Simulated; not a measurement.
Structure optimisation: scandium, simple cubic

The calculation used DFT, RPBE, plane waves (420 eV) with PAW, scalar-relativistic. The PAW files were generated under PBE, with cores re-solved for the functional.

k-point mesh 10×10×10, Fermi-Dirac smearing 0.1 eV, no spin polarisation. Cell and atoms relax.

Starting structure:

```
CELL_PARAMETERS angstrom
3.00008 0.00000 0.00000
0.00000 3.00008 0.00000
0.00000 0.00000 3.00008
ATOMIC_POSITIONS crystal
Sc 0.00000 0.00000 0.00000
```

Question: What cell does the relaxation end in?

Answer: Pm-3m with a = 3.022 Å; 27.60 Å³ per atom against 27.00 at the start (2.2 %).

Question: How much energy does the relaxation gain?

Answer: 1.4 meV per atom.

The RPBE relaxation behind this took 2.2 s of wall time on 2 threads (processor not recorded). The program was a development build.
